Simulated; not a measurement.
**YbF₂ (Fm-3m) at 3 levels of theory**

One geometry, relaxed with PBE; plane waves with PAW potentials, scalar-relativistic unless the row names spin-orbit coupling. Collinear spin, ending at 0.1 μB a primitive cell. Gaps are the least over mesh and band path; pressure is positive in compression.

```
Yb F
1.0
     0.00000    2.82317    2.82317
     2.82317    0.00000    2.82317
     2.82317    2.82317    0.00000
Yb F
1 2
Cartesian
  0.0000 0.0000 0.0000
  1.4116 1.4116 1.4116
  4.2348 4.2348 4.2348
```

| level | cutoff (eV) | k mesh | gap (eV) | pressure (GPa) | largest moment (μB) |
| --- | --- | --- | --- | --- | --- |
| PBE | 420 | 12×12×12 | 0 | 0.0 | 0.05 |

Task: What comes out on the same cell with r2SCAN, PBE with spin-orbit coupling?

Result:
```
                       level  cutoff (eV)    k mesh  gap (eV)  pressure (GPa)  largest moment (μB)
                      r2SCAN          500  12×12×12         0            -4.2                 0.04
PBE with spin-orbit coupling          420  12×12×12         0             0.0                 0.03
```

Spin-orbit coupling matters for the bands of heavy elements and enters only rows that name it.

It was reached by relaxing an invented guess, and it needn't be the stable form of this composition. The 4f shell has no Hubbard U here.

Time and hardware: 5 of the runs behind this (inputs of 3 atoms) took 12 s to 6.1 min of wall time each (median 74 s), on one thread of Arm Neoverse V1. For example: PBE cell relaxation (2 runs), 12 to 74 s each; r2SCAN single point, 95 s; PBE single point with spin-orbit coupling, 6.1 min. This isn't a like-for-like benchmark. The hosts were shared, and the program was a development build.
